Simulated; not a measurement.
Theory: DFT PBE, scalar-relativistic, plane waves, PAW. All cells share a 420 eV cutoff and Γ-centred k meshes spaced at most about 0.3 Å⁻¹ (about 0.25 or finer for metals, 2π included). No spin polarisation in the final relaxations.

These are static total energies at zero pressure.

Two forms of Rb4SrSn were relaxed alike.

A.

```xyz
6
Lattice="6.3674 0.0000 0.0000 0.0000 6.3674 0.0000 0.0000 0.0000 11.4666" Properties=species:S:1:pos:R:3 pbc="T T T"
Rb    3.1837    0.0000    2.0799
Rb    3.1837    0.0000    9.3867
Rb    0.0000    3.1837    9.3867
Rb    0.0000    3.1837    2.0799
Sr    0.0000    0.0000    5.7333
Sn    3.1837    3.1837    0.0000
```

B.

```xyz
6
Lattice="7.9241 0.0000 0.0000 -3.9620 6.8624 0.0000 0.0000 0.0000 6.6415" Properties=species:S:1:pos:R:3 pbc="T T T"
Rb    0.0000    4.5750    0.0000
Rb    2.1234    5.8009    3.3208
Rb   -2.1234    5.8009    3.3208
Rb    0.0000    2.1231    3.3208
Sr    3.9620    2.2875    0.0000
Sn    0.0000    0.0000    0.0000
```

Question: Which would you expect to be lower, and how large is the difference?

Answer: A is lower, by 13 meV/atom. A has space group P4/mmm (No. 123), 77.5 Å³/atom and no gap on its mesh; B has space group P-6m2 (No. 187), 60.2 Å³/atom and no gap. Counting all near atoms (those within 1.25 times the shortest distance at each site; a plus sign parts nearer from farther groups; a slash parts the counts of unlike sites), A has Rb 7, Sr 8, Sn 8 and B has Rb 8/6+6, Sr 6+12, Sn 6+6. The lower one is the more open, so pressure narrows the difference. Even the lower one lies +0.16 eV/atom against the reference forms of the elements (uncorrected), so neither is stable at this level. In A, Rb has 2 Sn at 3.80 Å, 1 Rb at 4.16 Å, 4 Rb at 4.50 Å and 2 Sr at 4.85 Å; around Sr lie 8 Rb at 4.85 Å; Sn has 8 Rb at 3.80 Å. In B, Rb on a site of symmetry -6m2 is surrounded by 6 Rb at 4.13 Å, 3 Sn at 4.57 Å and 3 Sr at 4.57 Å; Sr has 3 Rb at 4.57 Å, 3 Sn at 4.57 Å and 12 Rb at 5.17 Å; Sn has 6 Rb at 3.94 Å, 3 Rb at 4.57 Å and 3 Sr at 4.57 Å; 1 more site not described. Both come from invented guesses. A third cell relaxed alike, in P6/mmm, lies 93 meV/atom below the lower of the two.

The k mesh leaves some 4 meV/atom of noise in the energy of each metallic cell. Cells relaxed within their symmetry can be saddle points.

Timing: 3 of the runs behind this (PBE cell relaxation; inputs of 6 atoms) took 78 s to 2.3 min of wall time each, on one thread of Arm Neoverse V2. Launch command: `dft run input.yaml --threads 1 --pin off --max-ram 2560MiB --backend cpu --events-out ev --progress --plain --runs-dir out`. The hosts were shared, so the times are rough. The program was a development build.
